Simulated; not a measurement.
## Sc₅Mo: competing structures

Theory: DFT PBE, scalar-relativistic, plane waves, PAW. Settings: cutoff 420 eV, Γ-centred meshes spaced at most about 0.3 Å⁻¹, and about 0.25 Å⁻¹ or finer for metals (2π included), Gaussian smearing. Spin is collinear in cells that carry moments; the others ran without spin or lost their moments.

The zero of energy is the elements' standard structures at the same level; no fitted shifts are applied.

All energies are static (0 K, no zero-point motion). The comparison covers the computed candidates alone. The k mesh leaves some 4 meV/atom of noise in the energy of each metallic cell. The magnetic state reached may not be the lowest.

Invented guesses were relaxed alike, and ends that match in structure, energy and magnetic state were merged. ΔE counts from the first row. Coordination counts all near atoms (those within 1.25 times the shortest distance at each site; a plus sign parts nearer from farther groups; a slash parts the counts of unlike sites). The ends were matched against large subsets of the Crystallography Open Database and the Materials Project, so a missing match doesn't prove that a structure is unreported.

| # | reached from | type and space group | atoms | Å³/atom | coordination | ΔE (meV/atom) | gap on mesh (eV) | moments | in databases |
| --- | --- | --- | --- | --- | --- | --- | --- | --- | --- |
| 1 | a cell proposed by chemical analogy | P4/nmm (No. 129) | 12 | 22.9 | Sc 12/13, Mo 13 | 0 | 0.00 | none | no match |
| 2 | CaMg5 type (P-62m) | P-62m (No. 189) | 6 | 22.1 | Sc 12, Mo 12 | 56 | 0.00 | none | no match |
| 3 | a cell proposed by chemical analogy | P-3m1 (No. 164) | 12 | 23.0 | Sc 12/3+9, Mo 3+3 | 56 | 0.00 | opposed, 0.3 μB | no match |
| 4 | Hf5Pb type (P4/mmm) | P4/mmm (No. 123) | 6 | 22.8 | Sc 12/12+1/4+9, Mo 8+4 | 77 | 0.00 | none | no match |
| 5 | MgCd5 type (P-6m2) | P-6m2 (No. 187) | 6 | 22.5 | Sc 12/3+9, Mo 6+6 | 132 | 0.00 | none | no match |
| 6 | BaSn5 type (P6/mmm) | P6/mmm (No. 191) | 6 | 21.5 | Sc 4+7/14, Mo 14 | 141 | 0.00 | parallel, 0.3 μB | no match |

The lowest: Space group P4/nmm (No. 129), tetragonal, a = 3.237 Å, c = 26.196 Å. Sc on its first site has 4 Mo at 2.90 Å, 1 Mo at 3.17 Å and 8 Sc at 3.24–3.39 Å; around Sc on its second site lie 12 Sc at 3.23–3.39 Å; around Sc on its third site lie 12 Sc at 3.23–3.27 Å; Sc on its fourth site is surrounded by 12 Sc at 3.24–3.27 Å; Mo has 4 Mo at 2.68 Å, 4 Sc at 2.90 Å, 1 Sc at 3.17 Å and 4 Mo at 3.24 Å; 1 more site not described. Its energy over the elements is +0.04 eV/atom. A positive value: parting into the elements would lower its energy. An observed structure of this formula, if there is one, may be missing.

```
CELL_PARAMETERS angstrom
3.23740 0.00000 0.00000
0.00000 3.23740 0.00000
0.00000 0.00000 26.19569
ATOMIC_POSITIONS crystal
Sc 0.00000 0.50000 0.09453
Sc 0.50000 0.00000 0.19008
Sc 0.50000 0.00000 0.90547
Sc 0.00000 0.50000 0.80992
Sc 0.50000 0.00000 0.72295
Sc 0.00000 0.50000 0.63367
Sc 0.50000 0.00000 0.54445
Sc 0.00000 0.50000 0.27705
Sc 0.50000 0.00000 0.36633
Sc 0.00000 0.50000 0.45555
Mo 0.50000 0.00000 0.02648
Mo 0.00000 0.50000 0.97352
```

The second: Space group P-62m (No. 189), hexagonal, a = 5.558 Å, c = 4.947 Å. Sc on a site of symmetry m2m is surrounded by 6 Sc at 3.02–3.13 Å, 2 Mo at 3.02 Å and 4 Sc at 3.31 Å; around Sc on a site of symmetry -6 lie 9 Sc at 3.13–3.21 Å and 3 Mo at 3.21 Å; Mo has 6 Sc at 3.02 Å and 6 Sc at 3.21 Å. Counting all near atoms, the first has Sc 12/13, Mo 13 and the second has Sc 12, Mo 12. Cells relaxed within their symmetry can be saddle points.

```yaml
crystal:
  lattice:
    - [5.55840, 0.00000, 0.00000]
    - [-2.77920, 4.81372, 0.00000]
    - [0.00000, 0.00000, 4.94672]
  atoms:
    - { symbol: Sc, position: [0.00000, 0.68682, 0.00000] }
    - { symbol: Sc, position: [0.68682, 0.00000, 0.00000] }
    - { symbol: Sc, position: [0.31318, 0.31318, 0.00000] }
    - { symbol: Sc, position: [0.66667, 0.33333, 0.50000] }
    - { symbol: Sc, position: [0.33333, 0.66667, 0.50000] }
    - { symbol: Mo, position: [0.00000, 0.00000, 0.50000] }
```

Some structure types and database cells were kept out of the candidates from the start, so a known form may be missing.
